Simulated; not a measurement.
# As$_{2}$O$_{5}$ (C2) at 2 levels of theory

One geometry, relaxed with PBE; plane waves with PAW potentials, scalar-relativistic. No spin polarisation. Gaps are the least over mesh and band path; pressure is positive in compression.

```
As O
1.0
     4.42259   -2.26075    0.00096
     4.42259    2.26075    0.00096
    -1.73105    0.00000    4.26729
As O
2 5
Direct
  0.30633 0.28752 0.29386
  0.71248 0.69367 0.70614
  0.43988 0.92042 0.01758
  0.63163 0.05264 0.62171
  0.07958 0.56012 0.98242
  0.94736 0.36837 0.37829
  0.38278 0.61722 0.50000
```

```json
{"level": "PBE", "cutoff (eV)": "420", "k mesh": "8×8×6", "gap (eV)": "1.39", "pressure (GPa)": "0.0"}
```

What comes out on the same cell with r2SCAN?

```
 level  cutoff (eV)  k mesh  gap (eV)  pressure (GPa)
r2SCAN          500   8×8×6      1.84            -8.3
```

The cell was found from a structure generator's guess, not taken from experiment.

Cost: 3 of the runs behind this (inputs of 7 atoms) needed 73 s to 3.7 min of wall time each, on one thread of Intel Xeon 6975P-C (Granite Rapids). The hosts were shared with other jobs. The program was a development build.
